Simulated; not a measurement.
**Guessed and relaxed cells of ZrS2**

The guess for ZrS2 was made by a generator: species swapped into a sheet modelled on a layer of NbS2, with Zr on the Nb sites. Its size is a rough estimate.

This is a two-dimensional sheet: the third axis spans vacuum and isn't periodic. Symmetry isn't written into the files.

start.cif

```cif
data_structure
_symmetry_space_group_name_H-M 'P 1'
_symmetry_Int_Tables_number 1
_cell_length_a 3.5069
_cell_length_b 3.5119
_cell_length_c 18.0000
_cell_angle_alpha 90.000
_cell_angle_beta 90.000
_cell_angle_gamma 119.952
_cell_volume 192.08
loop_
_atom_site_label
_atom_site_type_symbol
_atom_site_fract_x
_atom_site_fract_y
_atom_site_fract_z
_atom_site_occupancy
Zr1 Zr 0.02018 0.04035 0.50006 1
S1 S 0.33179 0.66359 0.59015 1
S2 S 0.66463 0.32925 0.40985 1
```

All numbers below come from an electronic-structure code, DFT PBE, scalar-relativistic, plane waves, PAW. Cutoff 420 eV, Gaussian smearing, Γ-centred meshes. In-plane cell and atoms relax first on a coarse mesh and then on a converged one. The steps can't lower the symmetry of their start. No spin polarisation.

end.cif

```cif
data_structure
_symmetry_space_group_name_H-M 'P 1'
_symmetry_Int_Tables_number 1
_cell_length_a 3.6861
_cell_length_b 3.6857
_cell_length_c 30.2907
_cell_angle_alpha 90.000
_cell_angle_beta 90.000
_cell_angle_gamma 120.003
_cell_volume 356.37
loop_
_atom_site_label
_atom_site_type_symbol
_atom_site_fract_x
_atom_site_fract_y
_atom_site_fract_z
_atom_site_occupancy
Zr1 Zr 0.00564 0.01129 0.29713 1
S1 S 0.33882 0.67764 0.34493 1
S2 S 0.67213 0.34427 0.24934 1
```

The symmetry goes from cm11 (No. 13) to p-3m1 (No. 72). The area per atom grows by 10.3 %, from 3.6 to 3.9 Å². The shortest distance goes from 2.50 Å (Zr–S) to 2.57 Å (Zr–S). The energy falls by about 0.10 eV/atom (the start's value is from the coarse mesh). The program sets the height of the box itself, so the height of the cell differs between start and end.

For ZrS2, the layer group is p-3m1 (No. 72), the in-plane cell is a = 3.686 Å, b = 3.686 Å, γ = 120.0° and the area per atom is 3.92 Å². The thickness between the outermost nuclei is 2.90 Å. The energy over the elements is −1.564 eV/atom and the gap on the 12×12×1 mesh of the 3-atom cell is 1.20 eV.

Formation energies are uncorrected and refer to the elements' standard structures at the same level. Whether it is stable depends on the other phases of the system, which aren't compared here.

The last run used Gaussian smearing of 0.02 eV. Kohn–Sham gaps at this level usually fall short of measured ones. The reference form of S is held partly by dispersion forces, which this level lacks. Symmetry constrained the relaxation, so the result can be a saddle point. In all, the 4 runs took 5.8 min on 1 thread of Arm Neoverse N1 (shared host).
